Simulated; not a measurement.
Computed with an electronic-structure code, DFT PBE, scalar-relativistic, plane waves, PAW. All cells share a 420 eV cutoff and Γ-centred k meshes spaced at most about 0.3 Å⁻¹ (about 0.25 or finer for metals, 2π included). No spin polarisation.

These are static total energies at zero pressure.

Two forms of SbTe2O3 were relaxed alike.

A.

```xyz
6
Lattice="5.5544 0.0000 0.0000 -2.7772 4.8103 0.0000 0.0000 0.0000 3.6426" Properties=species:S:1:pos:R:3 pbc="T T T"
Sb    0.0000    0.0000    0.0000
Te    0.0000    3.2068    1.8213
Te    2.7772    1.6034    1.8213
O     2.7772    0.0000    0.0000
O    -1.3886    2.4051    0.0000
O     1.3886    2.4051    0.0000
```

B.

```xyz
6
Lattice="5.7603 0.0000 0.0000 -2.8801 4.9885 0.0000 0.0000 0.0000 3.3675" Properties=species:S:1:pos:R:3 pbc="T T T"
Sb    0.0000    0.0000    0.0000
Te    0.0000    3.3257    0.0000
Te    2.8801    1.6628    0.0000
O     2.8801    0.0000    1.6837
O     1.4401    2.4943    1.6837
O    -1.4401    2.4943    1.6837
```

Question: Which would you expect to be lower, and how large is the difference?

Answer: B is lower, by 49 meV/atom. A has space group P6/mmm (No. 191), 16.2 Å³/atom and no gap on its mesh; B has space group P6/mmm (No. 191), 16.1 Å³/atom and no gap. The shortest distance is 2.43 Å (Te–O) in A and 2.37 Å (Te–O) in B. In A, Sb is surrounded by 6 O at 2.78 Å; Te is surrounded by 6 O at 2.43 Å; O has 4 Te at 2.43 Å, 2 Sb at 2.78 Å and 4 O at 2.78 Å. In B, Sb has 6 Te at 3.33 Å, 12 O at 3.34 Å and 2 Sb at 3.37 Å; Te is surrounded by 6 O at 2.37 Å, 3 Sb at 3.33 Å and 5 Te at 3.33–3.37 Å; O is surrounded by 4 Te at 2.37 Å, 4 O at 2.88 Å and 4 Sb at 3.34 Å. Both come from invented guesses. The lowest form computed isn't among them: it has space group P4mm (No. 99), 18.9 Å³/atom and lies 0.32 eV/atom below the best shown.

Spin–orbit coupling, which can matter for Sb and Te, is left out. In P6/mmm at 16.2 Å³/atom, P6/mmm at 16.1 Å³/atom an odd number of electrons in the primitive cell allows no gap without spin; a larger cell or a magnetic state could open one. Cells relaxed within their symmetry can be saddle points. Some candidate types were left out of the draw beforehand, so a known form may be missing.
